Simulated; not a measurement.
# Σ5 (210) boundary in fcc Ag with Co (substitutional): structure and resistance

Aim: the relaxed structure and the specific resistance of the Σ5 (210) boundary in fcc Ag with Co (substitutional).

Program: an electronic-structure code. Level of theory: plane-wave DFT, PBE, PAW files, collinear spin; relaxation of a bicrystal slab with its lowest layers held; PAW set soft_1, in the first sound run; inputs show where later runs differ. Results are calculated unless marked as measured.

### 1. The structure

The cell holds 21 atoms: 20 Ag and 1 Co. Cell: a = 5.005 Å, b = 4.086 Å, c = 30.188 Å, α = 90.0°, β = 90.0°, γ = 65.9°. It derives from Ag. built on the (2 1 0) plane; 2 overlapping atoms removed and the grains opened by 0 Å. Vacuum lies along c.

### 2. Relaxing the bicrystal

The boundary is built by mirroring the lower grain in the boundary plane and removing any atoms that overlap; then the Co is put in at the boundary. A thin bicrystal slab is relaxed first, with the lowest layers held and the upper grain free to shift and open.

The input, input.yaml:

```yaml
crystal:
  lattice:
    - [5.0045524935, 0.0, 0.0]
    - [1.6681841645, 3.7301731908, 0.0]
    - [0.0, 0.0, 30.187744037]
  atoms:
    - { symbol: Ag, position: [0.6000000001, 0.6999999999, 0.165630131] }
    - { symbol: Ag, position: [0.2000000001, 0.3999999999, 0.1958974506] }
    - { symbol: Ag, position: [0.8000000001, 0.0999999999, 0.2261647702] }
    - { symbol: Ag, position: [0.4000000001, 0.7999999999, 0.2564320898] }
    - { symbol: Ag, position: [1.0e-10, 0.4999999999, 0.2866994094] }
    - { symbol: Ag, position: [0.6000000001, 0.2, 0.3169667291] }
    - { symbol: Ag, position: [0.2, 0.9, 0.3472340487] }
    - { symbol: Ag, position: [0.8, 0.6, 0.3775013683] }
    - { symbol: Ag, position: [0.4, 0.3, 0.4077686879] }
    - { symbol: Co, position: [0.0, 0.0, 0.4380360075], spin: 2.0 }
    - { symbol: Ag, position: [0.8, 0.6, 0.4985706467] }
    - { symbol: Ag, position: [0.2, 0.9, 0.5288379663] }
    - { symbol: Ag, position: [0.6000000001, 0.2, 0.5591052859] }
    - { symbol: Ag, position: [1.0e-10, 0.4999999999, 0.5893726055] }
    - { symbol: Ag, position: [0.4000000001, 0.7999999999, 0.6196399251] }
    - { symbol: Ag, position: [0.8000000001, 0.0999999999, 0.6499072447] }
    - { symbol: Ag, position: [0.2000000001, 0.3999999999, 0.6801745643] }
    - { symbol: Ag, position: [0.6000000001, 0.6999999999, 0.710441884] }
    - { symbol: Ag, position: [1.0e-10, 0.9999999999, 0.7407092036] }
    - { symbol: Ag, position: [0.4000000001, 0.2999999999, 0.7709765232] }
    - { symbol: Ag, position: [0.8000000002, 0.5999999999, 0.8012438428] }
magnetization:
  spin_polarized: true
kpoints:
  mp_grid: { grid: [6, 6, 1] }
hamiltonian:
  xc: pbe
  pseudopotentials: { kind: paw, paw: { folder: soft_1 } }
scf:
  occupations: { method: fermi_dirac, width: 0.1 }
relax:
  f_tol: 0.03
  max_steps: 80
  constraints: [{ sites: [0, 1, 2, 3] }]
```

Launch:

```bash
$ dft run input.yaml --threads 4 --pin off --max-ram 15360MiB --backend cpu --events-out ev --progress --plain --runs-dir out
```

Numbers of over 12 decimals in the logs are rounded to 6 here.

The program printed:

```text
Engine: dft, aarch64-unknown-linux-gnu
Pseudopotentials: kind: paw
Pseudopotential: Ag, paw, valence charge 19, recommended cutoff 420 eV (normal), soft_1/Ag.paw
Pseudopotential: Co, paw, valence charge 17, recommended cutoff 420 eV (normal), soft_1/Co.paw
Functional definition: PBE
  parameter kappa = 0.804
  parameter beta = 0.066725
  exchange = pbe_x(kappa = kappa, mu = beta*pi^2/3)
  correlation = pbe_c(beta = beta)
Crystal: 21 atoms, lattice volume = 563.540 Å³
Basis set: ecut = 420 eV, 11077 PW (Γ), exchange–correlation on 72×60×432 points (8 copies of the dense FFT grid, shifted against one another)
Bands: 240, of which v1, the nominal top of the filled ones, is band 199 counted from 1 (198 counted from 0)
Symmetry: 2 space group operations
Space group: Cm (ITA 8), of the structure as read, at distance tolerance 8.3e-5 Å
Magnetic group: BNS 8.32 (UNI 39), of the structure as read, at distance tolerance 8.3e-5 Å
k-points: 13 of 36 (time reversal used)
Non-local potential: Ag, projectors of the file, l = 0: 3, l = 1: 2, l = 2: 2, l = 3: 1
Non-local potential: Co, projectors of the file, l = 0: 3, l = 1: 2, l = 2: 3, l = 3: 1
PAW form: soft (Blöchl's): semilocal exchange-correlation on the pseudo side does not see the compensation charge
PAW one-centre angular grid: Ag, 590 points (default); XC on 64 Gauss nodes
PAW one-centre angular grid: Co, 590 points (default); XC on 64 Gauss nodes
Initial density: superposition of atomic densities (neutral atoms: chi_scale 0, normalization atom)
Starting moments: Σ|m| = 2 μB on 1 of 21 sites
Initial wavefunctions: pseudopotential atomic-orbital guess
Functional: x = pbe(κ = 0.804, μ = 0.219515), c = pbe(β = 0.066725)
SCF iter   1: F=—  HF=-156937.119285 eV  |F-HF|=—  |Δ(HF+E_count)|=         —  Δρ=3.02e-2 (↑2.89e-2 ↓3.02e-2)  dr2=3.07e1  dr2_m=1.19e-2  M=1.733 μB ∫|m|=2.017 μB  β_m=0.30  ethr=3.10e-3  ⟨swp⟩=6.3  Hψ=22154  notcnv=0  defer=208
Mixer restart at iter 1: flushing history
preconditioner: auto → LDOS  [metal: Δε(μ)=0.012 eV  Ē_g=8.991 eV  σ=0.100 eV  W_gap=0.03  n_scr=146 (ndim 8)  ℏωp=23.7 eV  f_vac=0.314  D(μ)=11.67/eV (n_scr^D=80)]
spin=Collinear: LDOS preconditioning applied to the charge; magnetization (m = ρ↑ − ρ↓) channel mixes plain (no charge-response kernel on spin).
SCF iter   2: F=—  HF=-156933.339438 eV  |F-HF|=—  |Δ(HF+E_count)|=    3.78e0  Δρ=1.32e-2 (↑1.32e-2 ↓1.28e-2)  dr2=7.15e0  dr2_m=4.38e-3  M=1.803 μB ∫|m|=2.101 μB  β_m=0.39  ethr=3.10e-3  ⟨swp⟩=2.1  Hψ=10352  notcnv=0  defer=680
SCF iter   3: F=—  HF=-156933.306169 eV  |F-HF|=—  |Δ(HF+E_count)|=   3.33e-2  Δρ=5.74e-3 (↑5.74e-3 ↓4.37e-3)  dr2=8.55e-1  dr2_m=1.01e-2  M=1.862 μB ∫|m|=2.197 μB  β_m=0.50  ethr=1.80e-3  ⟨swp⟩=2.0  Hψ=6855  notcnv=0  defer=680
SCF iter   4: F=—  HF=-156933.596197 eV  |F-HF|=—  |Δ(HF+E_count)|=   2.90e-1  Δρ=1.70e-3 (↑1.56e-3 ↓1.70e-3)  dr2=2.29e-2  dr2_m=4.72e-3  M=1.880 μB ∫|m|=2.259 μB  β_m=0.71  ethr=2.15e-4  ⟨swp⟩=2.3  Hψ=8549  notcnv=0  defer=672
SCF iter   5: F=—  HF=-156933.764176 eV  |F-HF|=—  |Δ(HF+E_count)|=         —  Δρ=5.13e-3 (↑4.37e-4 ↓5.13e-3)  dr2=3.48e-2  dr2_m=3.56e-2  M=1.896 μB ∫|m|=2.278 μB  β_m=1.00  ethr=5.76e-6  ⟨swp⟩=2.8  Hψ=12520  notcnv=0  defer=672  κ⁻¹=3.1e-4(r=3)
SCF iter   6: F=—  HF=-156933.683170 eV  |F-HF|=—  |Δ(HF+E_count)|=   8.10e-2  Δρ=8.56e-4 (↑5.40e-4 ↓8.56e-4)  dr2=9.03e-3  dr2_m=4.94e-4  M=1.907 μB ∫|m|=2.283 μB  β_m=0.71  ethr=1.26e-5  ⟨swp⟩=2.0  Hψ=11662  notcnv=0  defer=672
SCF iter   7: F=—  HF=-156933.684175 eV  |F-HF|=—  |Δ(HF+E_count)|=   1.01e-3  Δρ=6.23e-4 (↑3.13e-4 ↓6.23e-4)  dr2=2.63e-3  dr2_m=3.82e-4  M=1.898 μB ∫|m|=2.266 μB  β_m=0.64  ethr=2.28e-6  ⟨swp⟩=2.0  Hψ=12024  notcnv=0  defer=673
SCF iter   8: F=—  HF=-156933.684027 eV  |F-HF|=—  |Δ(HF+E_count)|=   1.48e-4  Δρ=3.30e-4 (↑1.65e-4 ↓3.30e-4)  dr2=3.43e-4  dr2_m=1.91e-4  M=1.902 μB ∫|m|=2.269 μB  β_m=0.40  ethr=6.62e-7  ⟨swp⟩=2.1  Hψ=11588  notcnv=0  defer=672
SCF iter   9: F=—  HF=-156933.684710 eV  |F-HF|=—  |Δ(HF+E_count)|=   6.84e-4  Δρ=2.26e-4 (↑6.97e-5 ↓2.26e-4)  dr2=1.38e-4  dr2_m=6.72e-5  M=1.904 μB ∫|m|=2.264 μB  β_m=0.65  ethr=8.63e-8  ⟨swp⟩=2.7  Hψ=11521  notcnv=0  defer=672
SCF iter  10: F=—  HF=-156933.685093 eV  |F-HF|=—  |Δ(HF+E_count)|=   3.83e-4  Δρ=1.21e-4 (↑7.71e-5 ↓1.21e-4)  dr2=5.46e-5  dr2_m=3.74e-5  M=1.910 μB ∫|m|=2.262 μB  β_m=0.82  ethr=3.48e-8  ⟨swp⟩=3.0  Hψ=11660  notcnv=0  defer=672
SCF iter  11: F=—  HF=-156933.685109 eV  |F-HF|=—  |Δ(HF+E_count)|=   1.60e-5  Δρ=7.43e-5 (↑2.81e-5 ↓7.43e-5)  dr2=3.16e-5  dr2_m=6.47e-6  M=1.910 μB ∫|m|=2.263 μB  β_m=0.91  ethr=1.38e-8  ⟨swp⟩=2.0  Hψ=11461  notcnv=0  defer=672
SCF iter  12: F=—  HF=-156933.685135 eV  |F-HF|=—  |Δ(HF+E_count)|=   2.58e-5  Δρ=6.22e-5 (↑3.55e-5 ↓6.22e-5)  dr2=2.72e-5  dr2_m=3.33e-6  M=1.910 μB ∫|m|=2.262 μB  β_m=0.94  ethr=7.95e-9  ⟨swp⟩=2.0  Hψ=11457  notcnv=0  defer=672
SCF iter  13: F=—  HF=-156933.685151 eV  |F-HF|=—  |Δ(HF+E_count)|=   1.67e-5  Δρ=4.83e-5 (↑2.17e-5 ↓4.83e-5)  dr2=1.09e-5  dr2_m=2.87e-6  M=1.910 μB ∫|m|=2.262 μB  β_m=0.97  ethr=6.85e-9  ⟨swp⟩=2.0  Hψ=11448  notcnv=0  defer=672
SCF iter  14: F=-156933.685172 eV  HF=-156933.685176 eV  |F-HF|=4.01e-6  |Δ(HF+E_count)|=   2.48e-5  Δρ=4.80e-5 (↑2.22e-5 ↓4.80e-5)  dr2=1.22e-5  dr2_m=2.51e-6  M=1.910 μB ∫|m|=2.262 μB  ethr=2.74e-9  ⟨swp⟩=2.7  Hψ=20758  notcnv=0
SCF 1 converged in 14 iterations: F = -156933.685172 eV  dr2 = 1.22e-5
  greatest PAW one-centre occupation: 1.002 electrons in one spin orbital (limit 2), on the Co atom at site 9 (counted from 0), in its partial waves of l = 1
relax step   1: F+E_penalty+E_count = -156933.68517217 eV  Δ(F+E_penalty+E_count) = +0.000e0 eV  max|allowed force component| = 7.772e-1 eV/Å  Δτ_max = 0.0000 Å  (14 SCF iters, dr2 threshold 2.25e-5 eV, accepted)
Initial density: handed on by an earlier stage of this run
Starting moments: Σ|m| = 2 μB on 1 of 21 sites; this step starts from the density that it was given
Initial wavefunctions: those handed on with the density
iter 1 solved again at ethr=3.52e-5 eV; its pass at ethr=3.10e-3 eV (dr2=1.40e-1 eV) is discarded
SCF iter   1: F=—  HF=-156934.207689 eV  |F-HF|=—  |Δ(HF+E_count)|=         —  Δρ=2.96e-3 (↑2.78e-3 ↓2.96e-3)  dr2=1.45e-1  dr2_m=1.09e-2  M=1.843 μB ∫|m|=2.193 μB  β_m=0.30  ethr=3.52e-5  ⟨swp⟩=2.0  Hψ=23040  notcnv=0  defer=634
preconditioner: auto → LDOS  [metal: Δε(μ)=0.002 eV  Ē_g=9.343 eV  σ=0.100 eV  W_gap=0.00  n_scr=146 (ndim 8)  ℏωp=23.7 eV  f_vac=0.308  D(μ)=7.57/eV (n_scr^D=28)]
[...]
SCF iter   1: F=—  HF=-156934.582887 eV  |F-HF|=—  |Δ(HF+E_count)|=         —  Δρ=4.88e-4 (↑3.18e-4 ↓4.88e-4)  dr2=2.80e-3  dr2_m=1.58e-4  M=1.614 μB ∫|m|=2.046 μB  β_m=0.65  ethr=8.22e-6  ⟨swp⟩=3.1  Hψ=12257  notcnv=0  defer=687
preconditioner: auto → LDOS  [metal: Δε(μ)=0.019 eV  Ē_g=9.461 eV  σ=0.100 eV  W_gap=0.05  n_scr=120 (ndim 8)  ℏωp=23.7 eV  f_vac=0.325  D(μ)=8.03/eV (n_scr^D=28)]
spin=Collinear: LDOS preconditioning applied to the charge; magnetization (m = ρ↑ − ρ↓) channel mixes plain (no charge-response kernel on spin).
SCF iter   2: F=—  HF=-156934.582337 eV  |F-HF|=—  |Δ(HF+E_count)|=   5.50e-4  Δρ=1.64e-4 (↑1.29e-4 ↓1.64e-4)  dr2=5.55e-4  dr2_m=2.15e-5  M=1.613 μB ∫|m|=2.047 μB  β_m=0.44  ethr=7.06e-7  ⟨swp⟩=2.0  Hψ=12082  notcnv=0  defer=687
SCF iter   3: F=—  HF=-156934.582271 eV  |F-HF|=—  |Δ(HF+E_count)|=   6.63e-5  Δρ=1.06e-4 (↑5.78e-5 ↓1.06e-4)  dr2=9.17e-5  dr2_m=1.33e-5  M=1.613 μB ∫|m|=2.047 μB  β_m=0.59  ethr=1.40e-7  ⟨swp⟩=2.0  Hψ=9405  notcnv=0  defer=687
SCF iter   4: F=—  HF=-156934.582304 eV  |F-HF|=—  |Δ(HF+E_count)|=   3.31e-5  Δρ=3.36e-5 (↑3.36e-5 ↓2.84e-5)  dr2=1.39e-5  dr2_m=1.37e-6  M=1.614 μB ∫|m|=2.048 μB  β_m=0.54  ethr=2.31e-8  ⟨swp⟩=2.0  Hψ=11434  notcnv=0  defer=687
SCF iter   5: F=—  HF=-156934.582303 eV  |F-HF|=—  |Δ(HF+E_count)|=   1.28e-6  Δρ=1.35e-5 (↑1.35e-5 ↓1.13e-5)  dr2=1.45e-6  dr2_m=4.79e-7  M=1.614 μB ∫|m|=2.048 μB  β_m=0.72  ethr=3.49e-9  ⟨swp⟩=2.0  Hψ=11421  notcnv=0  defer=687
SCF iter   6: F=—  HF=-156934.582303 eV  |F-HF|=—  |Δ(HF+E_count)|=   6.23e-7  Δρ=1.01e-5 (↑5.46e-6 ↓1.01e-5)  dr2=6.22e-7  dr2_m=1.49e-7  M=1.614 μB ∫|m|=2.048 μB  β_m=0.77  ethr=3.66e-10  ⟨swp⟩=2.8  Hψ=11556  notcnv=0  defer=687
SCF iter   7: F=—  HF=-156934.582303 eV  |F-HF|=—  |Δ(HF+E_count)|=   2.10e-7  Δρ=5.69e-6 (↑3.06e-6 ↓5.69e-6)  dr2=2.28e-7  dr2_m=5.22e-8  M=1.614 μB ∫|m|=2.048 μB  β_m=0.87  ethr=1.57e-10  ⟨swp⟩=2.0  Hψ=11420  notcnv=0  defer=687
SCF iter   8: F=—  HF=-156934.582304 eV  |F-HF|=—  |Δ(HF+E_count)|=   1.76e-7  Δρ=4.45e-6 (↑2.44e-6 ↓4.45e-6)  dr2=9.75e-8  dr2_m=2.82e-8  M=1.614 μB ∫|m|=2.048 μB  β_m=0.94  ethr=5.74e-11  ⟨swp⟩=2.0  Hψ=11434  notcnv=0  defer=687
SCF iter   9: F=—  HF=-156934.582304 eV  |F-HF|=—  |Δ(HF+E_count)|=   2.04e-7  Δρ=3.68e-6 (↑3.01e-6 ↓3.68e-6)  dr2=1.53e-7  dr2_m=1.77e-8  M=1.614 μB ∫|m|=2.048 μB  β_m=0.84  ethr=2.46e-11  ⟨swp⟩=2.6  Hψ=11509  notcnv=0  defer=687
SCF iter  10: F=—  HF=-156934.582304 eV  |F-HF|=—  |Δ(HF+E_count)|=   6.68e-8  Δρ=2.68e-6 (↑1.50e-6 ↓2.68e-6)  dr2=2.85e-8  dr2_m=1.11e-8  M=1.614 μB ∫|m|=2.048 μB  β_m=0.92  ethr=2.46e-11  ⟨swp⟩=2.0  Hψ=11455  notcnv=0  defer=687
SCF iter  11: F=—  HF=-156934.582304 eV  |F-HF|=—  |Δ(HF+E_count)|=   5.68e-8  Δρ=2.37e-6 (↑6.44e-7 ↓2.37e-6)  dr2=1.24e-8  dr2_m=7.65e-9  M=1.614 μB ∫|m|=2.048 μB  β_m=0.96  ethr=7.17e-12  ⟨swp⟩=2.9  Hψ=11977  notcnv=0  defer=687
SCF iter  12: F=-156934.582304 eV  HF=-156934.582304 eV  |F-HF|=3.43e-9  |Δ(HF+E_count)|=   6.08e-8  Δρ=1.75e-6 (↑7.60e-7 ↓1.75e-6)  dr2=1.70e-8  dr2_m=3.48e-9  M=1.614 μB ∫|m|=2.048 μB  ethr=3.11e-12  ⟨swp⟩=1.5  Hψ=21587  notcnv=0
SCF 7 converged in 12 iterations: F = -156934.582304 eV  dr2 = 1.70e-8
relax step   7: F+E_penalty+E_count = -156934.58230390 eV  Δ(F+E_penalty+E_count) = -9.966e-4 eV  max|allowed force component| = 1.053e-2 eV/Å  Δτ_max = 0.0320 Å  (12 SCF iters, accepted)
SCF converged after 12 iterations
Magnetization: 1.6138 μB (199.3069 up, 197.6931 down)
Absolute magnetization: 2.0612 μB (∫|ρ↑−ρ↓|, with the PAW one-centre terms)
Spin contamination: 0.3498 ħ² per cell (⟨S²⟩ above its minimum at these occupations)
Per-site moments (μB) at R_I (Å): [(-0.00195201, 1.191869), (0.000104781, 1.191869), (-0.00126661, 1.191869), (-0.000913559, 1.191869), (-0.000905376, 1.189239), (-0.00162338, 1.176049), (0.00602273, 1.067944), (0.00562732, 1.089983), (0.00948596, 1.130422), (1.698149, 1.067233), (0.00563487, 1.092822), (0.00540209, 1.067233), (-0.0023477, 1.177581), (-0.00284484, 1.194641), (-0.00205998, 1.191816), (-0.00263357, 1.186495), (-0.000804302, 1.186495), (-0.00237069, 1.176191), (-0.000674471, 1.171542), (-0.00189543, 1.171845), (-0.00132099, 1.171542)]
Free energy (F): -156934.582304 eV
Harris-Foulkes:  -156934.582304 eV  (|F-HF|=3.43e-9)
Internal energy: -156934.310135 eV  (E = F + TS)
E sigma→0 (E₀):  -156934.446219 eV
Entropy (-TS):   -0.272169 eV (-12.960 meV/atom)
Fermi energy:    9.265619 eV
--- Per-component energies (eV) ---
  E_band       = -8099.957372
  E_kinetic    = 9640.681550
  E_local      = -504186.498185  (includes V_loc(G=0)·N_el)
  E_nonlocal   = 1077.668688
  E_hartree    = 250038.048659
  E_xc         = -3264.564405
  E_vxc        = -4132.760984  (∫ρ·V_xc dr)
  E_paw        = -80689.598201  (= ΣΔE_a)
  E_vpaw       = -10575.144160  (= ΣTr[D̂ρ^β])
  E_aug_tail   = 0.007574  (compensation charges beyond the density's cutoff)
  E_ewald      = 170449.944185
  E_smearing   = -0.272169  (= −TS)
  E_closure    = -0.000000  (closes the sum)
  Σ components = -156934.582304   (vs F -156934.582304, Δ=0.00e0)
--- Forces (eV/Å), atoms counted from 1 ---
  atom   1  Ag    -0.06631364     0.02965636     0.21168767
  atom   2  Ag    -0.02134681     0.00954658    -0.11253562
  atom   3  Ag     0.04599183    -0.02056817    -0.19290134
  atom   4  Ag     0.04202398    -0.01879370     0.10549424
  atom   5  Ag    -0.00066710     0.00029834    -0.00244567
  atom   6  Ag    -0.00031677     0.00014167    -0.00538573
  atom   7  Ag     0.00104403    -0.00046691    -0.00467422
  atom   8  Ag     0.00179076    -0.00080085     0.00289627
  atom   9  Ag    -0.00394167     0.00176277    -0.00479667
  atom  10  Co    -0.00347067     0.00155213     0.01053119
  atom  11  Ag     0.00191957    -0.00085846    -0.00423315
  atom  12  Ag     0.00043014    -0.00019237    -0.00560744
  atom  13  Ag     0.00003888    -0.00001739    -0.00181680
  atom  14  Ag     0.00052472    -0.00023466     0.00154882
  atom  15  Ag    -0.00042771     0.00019128     0.00398043
  atom  16  Ag     0.00032677    -0.00014614     0.00492161
  atom  17  Ag     0.00043601    -0.00019499    -0.00011866
  atom  18  Ag     0.00022277    -0.00009962    -0.00222956
  atom  19  Ag     0.00060294    -0.00026964    -0.00206440
  atom  20  Ag     0.00045716    -0.00020445    -0.00156312
  atom  21  Ag     0.00065690    -0.00029377    -0.00063109
  max |Σ_I F_I| component: 5.68e-5 eV/Å
--- Relaxed structure (7 steps of the walk, 7 accepted, 0 SCFs on fresh bases) ---
  F+E_penalty+E_count = -156934.58230390 eV   max|allowed force component| = 1.053e-2 eV/Å
  atoms:
    - { symbol: Ag, position: [0.600000, 0.69999999995, 0.165630131] }
    - { symbol: Ag, position: [0.200000, 0.39999999995, 0.195897] }
    - { symbol: Ag, position: [0.8000000001, 0.100000, 0.226165] }
    - { symbol: Ag, position: [0.400000, 0.800000, 0.256432] }
    - { symbol: Ag, position: [0.00270224, 0.498649, 0.288973] }
    - { symbol: Ag, position: [0.609641, 0.195179, 0.320624] }
    - { symbol: Ag, position: [0.218400, 0.890800, 0.349490] }
    - { symbol: Ag, position: [0.803598, 0.598201, 0.381711] }
    - { symbol: Ag, position: [0.399476, 0.300262, 0.429792] }
    - { symbol: Co, position: [-0.000221545, 0.000110773, 0.428613] }
    - { symbol: Ag, position: [0.803798, 0.598101, 0.475957] }
    - { symbol: Ag, position: [0.217453, 0.891273, 0.507733] }
    - { symbol: Ag, position: [0.609879, 0.195061, 0.536634] }
    - { symbol: Ag, position: [0.0053774, 0.497311, 0.568895] }
    - { symbol: Ag, position: [0.405809, 0.797096, 0.600557] }
    - { symbol: Ag, position: [0.802426, 0.098787, 0.631814] }
    - { symbol: Ag, position: [0.196132, 0.401934, 0.662606] }
    - { symbol: Ag, position: [0.591822, 0.704089, 0.693674] }
    - { symbol: Ag, position: [-0.00394195, 1.001971, 0.726626] }
    - { symbol: Ag, position: [0.389259, 0.305370, 0.756924] }
    - { symbol: Ag, position: [0.783885, 0.608057, 0.783545] }
```

Run time: 23 min. Hardware: 4 threads of Arm Neoverse V1, shared host; peak memory 4 GiB.

Relaxation path:

```
step  energy less that of the first step (eV)  largest force component (eV/Å)
   1                                   0.0000                          0.7772
   2                                  -0.4815                          0.4586
   3                                  -0.7014                          0.2901
   4                                  -0.8240                          0.2003
   5                                  -0.8854                          0.0378
   6                                  -0.8961                          0.0330
   7                                  -0.8971                          0.0105
```

The run keeps the 2 symmetry operations that it works with, so distortions that break them were not tested.

The atoms that moved most (Å):

```
atom      dx      dy      dz  length
Ag11   0.016  -0.007  -0.683   0.683
Ag13   0.041  -0.018  -0.678   0.680
 Ag9  -0.002   0.001   0.665   0.665
Ag12   0.073  -0.033  -0.637   0.642
Ag14   0.022  -0.010  -0.618   0.619
Ag15   0.024  -0.011  -0.576   0.577
Ag16   0.010  -0.005  -0.546   0.546
Ag21  -0.067   0.030  -0.534   0.539
```

This step gave:

```yaml
free_energy: -156934.5823 eV
energy_at_zero_smearing: -156934.4462 eV
fermi_energy: 9.266 eV
magnetization: 1.614 μB
absolute_magnetization: 2.061 μB
```

The largest force component on a free atom ends at 0.011 eV/Å, under the tolerance of 0.03, after 7 steps.

(Continued in part 2 of 2.)

[Logs are printed without paths, hosts, clocks, repeated set-up lines and the standing remarks that a program may print on its own settings, such as how far it seeks lower states.]

[Hosts, paths, dates, database ids (printed as entryN), source tags and the programs' standing remarks are cut or masked in the printed files.]
